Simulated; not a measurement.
ErAs (CsCl-type structure)

The computed numbers are results of PBE+U (U_eff = 6 eV on Er 4f), scalar-relativistic (collinear spin) in a plane-wave PAW code at 420 eV, 8×8×8 k-mesh, Gaussian smearing of 0.05 eV; PAW files: the program's generated set soft_2.

```
CELL_PARAMETERS angstrom
3.55015 0.00000 0.00000
0.00000 3.55015 0.00000
0.00000 0.00000 3.55015
ATOMIC_POSITIONS crystal
Er 0.00000 0.00000 0.00000
As 0.50000 0.50000 0.50000
```

The start was a prototype's sites filled with these elements. The Crystallography Open Database lists the compound in space group Fm-3m (rock salt), so this is a trial structure.

Magnetic state: ferromagnetic, site spin moments Er 2.96 μB.

The cell is relaxed to zero pressure at this level.

Path: Γ–X–M–Γ–R–X | R–M, with Γ = (0.000, 0.000, 0.000), X = (0.000, 0.500, 0.000), M = (0.500, 0.500, 0.000), R = (0.500, 0.500, 0.500) in reciprocal vectors of the calculation's cell.

Task: Is it a metal or an insulator, and if it has a gap, where are the band edges on this path?

Result: A metal: bands cross the Fermi level.

Levels between -6 and 6 eV from the Fermi level at the path's named points:
```tsv
point	spin	below E_F (eV)	above E_F (eV)
Γ	up	-0.71 -0.71	0.39 0.39 0.39 2.66 4.16 4.18 4.18
Γ	down	-0.42 -0.42	0.12 0.12 0.12 0.64 1.14 1.14 2.90 4.55 4.57 4.57
X	up	-5.64 -0.82 -0.81	0.26 4.60 5.27 5.76 5.98
X	down	-5.52 -0.71 -0.71	0.29 0.62 0.82 0.82 5.02 5.70 6.00
M	up	-3.10 -3.09 -0.97	1.60 2.21 2.23 2.87 6.00
M	down	-3.02 -2.98 -0.68	0.07 0.81 0.84 1.83 2.51 2.52 3.12
R	up	-4.16 -4.16 -4.16	3.90 3.91 3.91
R	down	-4.09 -4.09 -4.09	0.33 0.82 0.82 4.18 4.18 4.18
```

Formal charges Er³⁺, As³⁻ leave Er³⁺ with an open 4f¹¹ shell. The run still finds no gap: within 0.1 eV of the Fermi level the projected states are 42 % Er 5d, 33 % As 4p, 21 % Er 4f.

Cost: 20 s on 2 threads of Arm Neoverse V2, on a shared host, peak memory 0.64 GiB.

Open d and f shells can converge to several self-consistent states; this is the one that the run reached. These numbers lack spin–orbit coupling. The order of the orbitals lowers the symmetry, along an axis that is one of several equivalent ones. Site moments are of spin, integrated over atomic spheres. The moments were started parallel, and the real magnetic order may be another.

A lower state of the open shells can't be excluded, and forces and pressures are less sure for it.
